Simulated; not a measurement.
**An added P started as a split pair with a P atom in zincblende AlP, 65 atoms, charge 0**

Computed with DFT, PBEsol, PAW, plane waves.

Command:

```sh
dft run in.yaml --threads 8 --pin off --max-ram 118750MiB --runs-dir r --events-out ev --progress --plain --backend cuda --devices 0, --max-vram 170GiB
```

The input less its lattice and atoms (starting moments on atoms near the defect: 1 μB in all):

```yaml
crystal:
  symmetry: { detect: false }
kpoints:
  mp_grid: { grid: [1, 1, 1], shift: [0.25, 0.25, 0.25] }
hamiltonian:
  xc: pbesol
magnetization:
  spin_polarized: true
scf:
  occupations: { method: fermi_dirac, width: 0.01 }
relax:
  f_tol: 0.03
  max_steps: 80
  escape_saddle: false
  adjacent_minimum: "off"
output:
  forces: true
  eigenvalues: true
  populations: true
```

Start:

```xyz
65
Lattice="10.9400 0.0000 0.0000 0.0000 10.9400 0.0000 0.0000 0.0000 10.9400" Properties=species:S:1:pos:R:3 pbc="T T T"
Al    0.0456    0.0124    0.0040
Al    0.0007   10.9101    5.4850
Al   10.9164    5.4803   10.9311
Al   10.9187    5.4565    5.4684
Al    5.4395   10.9199   10.9336
Al    5.4771   10.9296    5.4494
Al    5.4380    5.4921   10.9194
Al    5.4592    5.4424    5.4421
Al    2.7334    2.7502    0.0059
Al    2.7295    2.7654    5.4774
Al    2.7580    8.2091   10.9309
Al    2.7164    8.1941    5.4607
Al    8.1517    2.7415    0.0209
Al    8.2150    2.7321    5.4377
Al    8.2235    8.1818    0.0002
Al    8.1836    8.1755    5.4683
Al    2.7563    0.0126    2.7508
Al    2.7208    0.0088    8.2186
Al    2.7188    5.4583    2.7449
Al    2.7142    5.5234    8.1562
Al    8.2350    0.0162    2.7056
Al    8.1757   10.8863    8.1898
Al    8.2042    5.5017    2.7310
Al    8.2057    5.4673    8.2027
Al   10.9137    2.7436    2.7272
Al   10.9021    2.7655    8.1745
Al   10.9261    8.1735    2.7550
Al   10.9295    8.1769    8.1801
Al    5.4381    2.6882    2.7100
Al    5.4460    2.7148    8.1860
Al    5.4606    8.2113    2.7249
Al    5.4872    8.2182    8.2010
P     1.4034    1.3761    1.3630
P     1.3849    1.3766    6.8488
P     1.3355    6.8219    1.3560
P     1.3414    6.8427    6.8668
P     6.8728    1.3354    1.3819
P     6.8099    1.3538    6.8423
P     6.8755    6.7941    1.3997
P     5.9862    5.9876    6.8107
P     4.0779    4.1041    1.3368
P     4.0757    4.1482    6.8780
P     4.0718    9.5755    1.3675
P     4.1452    9.5667    6.8535
P     9.5518    4.1198    1.3628
P     9.5597    4.0677    6.8321
P     9.5799    9.5666    1.3744
P     9.5620    9.6018    6.8366
P     4.1150    1.3870    4.0915
P     4.1059    1.3689    9.5347
P     4.1139    6.8298    4.1439
P     4.1187    6.8330    9.5549
P     9.5671    1.3450    4.0955
P     9.5528    1.3758    9.5941
P     9.5610    6.8805    4.1238
P     9.5513    6.8504    9.5673
P     1.3862    4.0786    4.1426
P     1.3744    4.0987    9.5702
P     1.3740    9.5780    4.0830
P     1.3945    9.5603    9.5408
P     6.8645    4.0945    4.1004
P     6.8266    4.0933    9.5514
P     6.8679    9.5827    4.1245
P     6.8625    9.6015    9.6255
P     7.7033    7.6817    6.8748
```

Steps:

```csv
step,energy less the first (eV),largest force component (eV/Å)
start,0.000,30.822
1,-13.134,7.943
2,-15.496,2.219
3,-16.093,0.791
4,-16.159,1.138
5,-16.279,0.387
6,-16.304,0.109
7,-16.307,0.067
8,-16.309,0.052
9,-16.310,0.045
10,-16.311,0.029
```

A structure on the way, about -15.50 eV from the start:

```xyz
65
Lattice="10.9400 0.0000 0.0000 0.0000 10.9400 0.0000 0.0000 0.0000 10.9400" Properties=species:S:1:pos:R:3 pbc="T T T"
Al    0.0104    0.0068   10.9352
Al    0.0205    0.0119    5.4792
Al   10.9376    5.4533    0.0048
Al    0.0037    5.4646    5.4766
Al    5.4486   10.9391    0.0024
Al    5.4722    0.0072    5.4724
Al    5.4576    5.4675    0.0081
Al    5.3591    5.3535    5.2239
Al    2.7286    2.7337   10.9327
Al    2.7293    2.7406    5.4776
Al    2.7254    8.2166    0.0149
Al    2.7208    8.2120    5.4709
Al    8.2061    2.7216    0.0200
Al    8.2055    2.7195    5.4662
Al    8.2063    8.1961   10.9369
Al    8.3338    8.3337    5.2694
Al    2.7292    0.0203    2.7516
Al    2.7441   10.9255    8.2142
Al    2.7011    5.4652    2.6961
Al    2.7342    5.5104    8.2257
Al    8.2176    0.0260    2.6900
Al    8.1712   10.9201    8.2296
Al    8.2188    5.4707    2.7006
Al    8.1675    5.4714    8.1795
Al    0.0026    2.7275    2.7450
Al   10.9104    2.7549    8.2091
Al    0.0230    8.2040    2.6968
Al   10.9300    8.1677    8.2295
Al    5.4598    2.6933    2.6868
Al    5.4960    2.7378    8.2317
Al    5.4613    8.2268    2.6972
Al    5.4772    8.1779    8.1772
P     1.3714    1.3729    1.3680
P     1.3748    1.3806    6.8751
P     1.3577    6.8317    1.3460
P     1.3644    6.8404    6.8452
P     6.8375    1.3532    1.3498
P     6.8327    1.3668    6.8448
P     6.8397    6.8333    1.3738
P     6.0672    6.0643    7.0705
P     4.0874    4.0921    1.3594
P     4.1054    4.1207    6.8878
P     4.0725    9.5996    1.3752
P     4.1180    9.5623    6.8284
P     9.5884    4.0848    1.3758
P     9.5522    4.1098    6.8248
P     9.5799    9.5752    1.3550
P     9.5937    9.5912    6.8731
P     4.1050    1.3838    4.1129
P     4.1013    1.3724    9.5632
P     4.0582    6.8721    4.0439
P     4.0956    6.8657    9.6134
P     9.5782    1.3544    4.1071
P     9.5660    1.3647    9.5749
P     9.6200    6.8250    4.0564
P     9.5619    6.7924    9.5958
P     1.3776    4.0999    4.1155
P     1.3702    4.1031    9.5666
P     1.3611    9.5799    4.1006
P     1.3664    9.5691    9.5682
P     6.8720    4.0516    4.0329
P     6.8598    4.0921    9.6168
P     6.8241    9.6236    4.0548
P     6.7994    9.5675    9.6068
P     7.5237    7.5247    7.0488
```

End:

```xyz
65
Lattice="10.9400 0.0000 0.0000 0.0000 10.9400 0.0000 0.0000 0.0000 10.9400" Properties=species:S:1:pos:R:3 pbc="T T T"
Al   10.9386   10.9354   10.9134
Al    0.1006    0.0980    5.4249
Al    0.0082    5.4591    0.0148
Al   10.9205    5.4773    5.4701
Al    5.4518    0.0192    0.0253
Al    5.4720   10.9291    5.4675
Al    5.4411    5.4369   10.9372
Al    5.3090    5.3073    5.3210
Al    2.7178    2.7226   10.9248
Al    2.6888    2.6936    5.4484
Al    2.6803    8.2017    0.0146
Al    2.7280    8.2006    5.4685
Al    8.2093    2.6699    0.0286
Al    8.2003    2.7274    5.4694
Al    8.2001    8.2045   10.9333
Al    8.4309    8.4583    5.1843
Al    2.7390   10.9348    2.7124
Al    2.7391   10.9102    8.2010
Al    2.7131    5.4574    2.7275
Al    2.7152    5.4517    8.1870
Al    8.2192    0.0242    2.7031
Al    8.2077   10.9013    8.1626
Al    8.1944    5.4675    2.6895
Al    8.1930    5.3776    8.3345
Al   10.9349    2.7421    2.7138
Al   10.9134    2.7401    8.2013
Al    0.0211    8.2163    2.7062
Al   10.9014    8.2062    8.1584
Al    5.4534    2.7186    2.7279
Al    5.4521    2.7127    8.1912
Al    5.4641    8.1947    2.6849
Al    5.4064    8.2088    8.3189
P     1.3577    1.3596    1.3563
P     1.3906    1.3897    6.8727
P     1.3618    6.8297    1.3769
P     1.3563    6.8347    6.8267
P     6.8279    1.3641    1.3860
P     6.8354    1.3555    6.8283
P     6.8239    6.8236    1.3341
P     6.2279    6.1900    7.2504
P     4.0778    4.0830    1.3726
P     4.0186    4.0179    6.8110
P     4.0838    9.5659    1.3480
P     4.1245    9.5389    6.8351
P     9.5675    4.0897    1.3505
P     9.5374    4.1230    6.8390
P     9.5772    9.5758    1.3538
P     9.7120    9.7087    6.7530
P     4.0936    1.3519    4.1012
P     4.0900    1.3539    9.5698
P     4.0825    6.8548    4.0636
P     4.0218    6.8157    9.6284
P     9.5809    1.3872    4.0886
P     9.5574    1.3441    9.5506
P     9.6094    6.8184    4.0228
P     9.5839    6.8239    9.5921
P     1.3460    4.1008    4.1037
P     1.3526    4.0973    9.5683
P     1.3873    9.5790    4.0876
P     1.3441    9.5520    9.5490
P     6.8547    4.0808    4.0622
P     6.8164    3.9972    9.6517
P     6.8052    9.6268    4.0076
P     6.8204    9.6027    9.6095
P     7.6820    7.7368    7.2058
```

Self-consistency was reached.

Time: 8.8 s of wall time on one NVIDIA GB200 with 8 processor threads, on a host shared with other runs; peak host memory 1.8 GiB.

(1) How much energy did the relaxation gain, and which atom moved most?

The moment started at 1 μB and ended at 1.0 μB; no other spin state is shown. The one k point has no symmetry partners, which can distort the end along one axis.

Results:

(1) 16.31 eV in 10 steps, from a start with small random displacements (neighbours that lie too close to an added atom are first pushed off); atom 40 (P) moved 0.54 Å, the median atom 0.05 Å (drift of the whole cell removed).
